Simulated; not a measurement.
Course of a relaxation: Be3SeO2

The cell of Be3SeO2 is invented: random cell by space group and Wyckoff sites (P-6m2, No. 187). The dimensions are guesses.

```
Be Se O
1.0
     3.68320    0.00000    0.00000
    -1.84160    3.18974    0.00000
     0.00000    0.00000    6.53525
Be Se O
3 1 2
Cartesian
  0.0000 2.1265 0.0000
  1.8416 1.0632 0.0000
  1.8416 1.0632 3.2676
  0.0000 2.1265 3.2676
  0.0000 0.0000 0.0000
  0.0000 0.0000 3.2676
```

These are results of DFT PBE, scalar-relativistic, plane waves, PAW, not measurements. Cutoff 420 eV, Gaussian smearing, Γ-centred meshes. Cell and atoms relax first on a coarse mesh and then on a finer one. In between, the cell is made exact in the group found at 0.06 Å. In metals the finer mesh still leaves noise of several meV/atom or more. The steps can't lower the symmetry of their start. No spin polarisation in the relaxation; trial moments died out in a coarse test.

Steps on the 6×6×4 mesh (6 atoms, 8 steps). The free energy counts from the last step; the plane-wave basis is renewed at times, which shifts energy and pressure.

```csv
step,ΔF (meV/atom),V (Å³/atom),P (GPa)
1,62.4,12.80,8.36
2,18.9,12.70,2.73
3,4.4,12.33,-0.20
4,0.2,11.73,-0.50
5,0.2,11.88,-0.24
6,0.3,11.88,-0.26
7,-0.3,11.74,0.03
8,0.0,11.74,-0.02
```

The relaxed structure, after a last relaxation on the converged mesh:

```
Be Se O
1.0
     3.80842    0.00000    0.00000
    -1.90421    3.29819    0.00000
     0.00000    0.00000    5.63990
Be Se O
3 1 2
Direct
  0.33333 0.66667 0.00000
  0.66667 0.33333 0.00000
  0.66667 0.33333 0.50000
  0.33333 0.66667 0.50000
  0.00000 0.00000 0.00000
  0.00000 0.00000 0.50000
```

The symmetry stays P-6m2 (No. 187). The volume per atom shrinks by 7.7 %, from 12.8 to 11.8 Å³. The shortest distance goes from 2.13 Å (Be–O, Be–Se and Se–O) to 2.20 Å (Be–O, Be–Se and Se–O). The ratio c/a of the conventional cell changes by a factor of 0.83. Be on its first site has 3 O at 2.20 Å, 3 Be at 2.20 Å and 2 Se at 2.82 Å; Se has 3 O at 2.20 Å and 3 Be at 2.20 Å; around O on its first site lie 6 Be at 2.20 Å; 3 more sites not described.

- Volume per atom: 11.8 Å³
- Density: 3.2 g/cm³
- Energy over the elements: +0.44 eV/atom
- Gap on the 12×12×8 mesh of the 6-atom cell: 0 eV (a metal)

Energies over the elements count from the elements' standard structures at the same level (O₂ as a molecule), with no fitted energy shifts.

The last run used Gaussian smearing of 0.10 eV. Weakly bound directions are ill-defined at this level, which has no dispersion term. The reference form of Se is held partly by dispersion forces, which this level lacks. Symmetry constrained the relaxation, so the result can be a saddle point. In all, the 3 runs took 56 s on 1 thread of Intel(R) Xeon(R) 6975P-C (Granite Rapids), on a shared host. Another cell of Be3SeO2 relaxed alike, in P6/mmm, lies 1.95 eV/atom lower, so this cell isn't the stable form at this level.
